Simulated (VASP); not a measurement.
Set up this calculation in VASP 6.6.1, as the native input.

* Task: single point
* Functional: PBE
* Potentials or basis: VASP PAW PBE potentials, release 64 (Ti_sv, Se)
* Cutoff: 520 eV
* k mesh: 8 × 8 × 8
* Occupations: fermi-dirac, width 0.05 eV
* Spin: no spin polarisation
* Further INCAR settings: ALGO = Normal; EDIFF = 1e-07; NBANDS = 16

The structure of TiSe lies in POSCAR:

```
TiSe
1.0
    0.0000000000      3.1030036500      3.1030036500
    3.1030036500      0.0000000000      3.1030036500
    3.1030036500      3.1030036500      0.0000000000
Ti Se
1 1
Direct
    0.0000000000      0.0000000000      0.0000000000
    0.2500000000      0.2500000000      0.2500000000
```

The cell comes from a database or a generator and needn't be the stable form of this composition.

One way to write it, as run:

INCAR

```
ALGO = Normal ; EDIFF = 1E-7
ENCUT = 520 ; GGA = PE
ISIF = 2 ; ISMEAR = -1
LASPH = True ; LCHARG = False
LREAL = False ; LWAVE = False
NBANDS = 16 ; NELM = 100
PREC = Accurate ; SIGMA = 0.05
```

KPOINTS

```
k-points
0
Gamma
  8 8 8
```

Potentials or basis: VASP PAW PBE potentials, release 64 (Ti_sv, Se).

Run with:

```bash
$ cat potpaw_PBE.64/Ti_sv/POTCAR potpaw_PBE.64/Se/POTCAR > POTCAR
$ mpirun -np 1 vasp_std > vasp.out
```

It gave:

```yaml
Pressure: -9.8 GPa
Band_gap_on_the_k_mesh: none (metal or under the smearing width)
```

Run time: 39 s on 1 thread of AMD EPYC 7R43 64-Core Processor (Zen 3) (shared host), peak memory 0.17 GiB.
